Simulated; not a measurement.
Cr3B4: start and end of a relaxation

The guess for Cr3B4 was proposed by analogy with related compounds (R-3m, No. 166). Its size is a guess.

start:

Space group R-3m:H (No. 166). a = 2.970 Å, b = 2.970 Å, c = 24.700 Å, α = 90.00°, β = 90.00°, γ = 120.00°
```
atom  site  symmetry       x       y       z
  Cr    6c        3m  0.3333  0.6667  0.7902
  Cr    3a       -3m  0.0000  0.0000  0.0000
   B    6c        3m  0.6667  0.3333  0.7283
   B    6c        3m  0.0000  0.0000  0.7290
```

Computed with an electronic-structure code, DFT PBE, scalar-relativistic, plane waves, PAW. Cutoff 420 eV, Gaussian smearing, Γ-centred meshes. Cell and atoms relax first on a coarse mesh, the cell is then made exact in the group found at 0.06 to 0.08 Å, and last on a converged mesh; the steps can't lower the symmetry of their start. Collinear spin, starting moments Cr 3.0 (×3) μB.

end:

Space group R-3m:H (No. 166). a = 2.949 Å, b = 2.949 Å, c = 23.061 Å, α = 90.00°, β = 90.00°, γ = 120.00°
```csv
atom,site,symmetry,x,y,z
Cr,6c,3m,0.3333,0.6667,0.7890
Cr,3a,-3m,0.0000,0.0000,0.0000
B,6c,3m,0.6667,0.3333,0.7310
B,6c,3m,0.0000,0.0000,0.7318
```

The symmetry stays R-3m (No. 166). The volume per atom shrinks by 8.0 %, from 9.0 to 8.3 Å³. The shortest distance goes from 1.71 Å (B–B) to 1.70 Å (B–B).

For Cr3B4, the volume per atom is 8.27 Å³, the density is 5.71 g/cm³ and the energy over the elements is −0.35 eV/atom. The gap on the 12×12×12 mesh of the 7-atom cell is 0 eV (a metal). The net moment per atom is 0.00 μB. The moment by site is all under 0.1 μB.

Energies over the elements count from the elements' standard structures at the same level, with no fitted energy shifts. Whether it is stable depends on the other phases of the system, which aren't compared here.

The last run used collinear spin and Gaussian smearing of 0.10 eV. A later test with randomly moved atoms came back to the same energy, though modes that don't fit the test's cell weren't probed. Site moments count only spheres around the atoms; the net moment includes the space between them.

Time and hardware: of two of the runs behind this (PBE cell relaxation; inputs of 7 atoms), the shorter took 89 s of wall time and the longer 4.4 min, on one thread of Intel Xeon at 2.7 GHz. Launch command: `dft run input.yaml --threads 1 --pin off --max-ram 2560MiB --backend cpu --events-out ev --progress --plain --runs-dir out`. The hosts were shared with other jobs. The program was a development build.
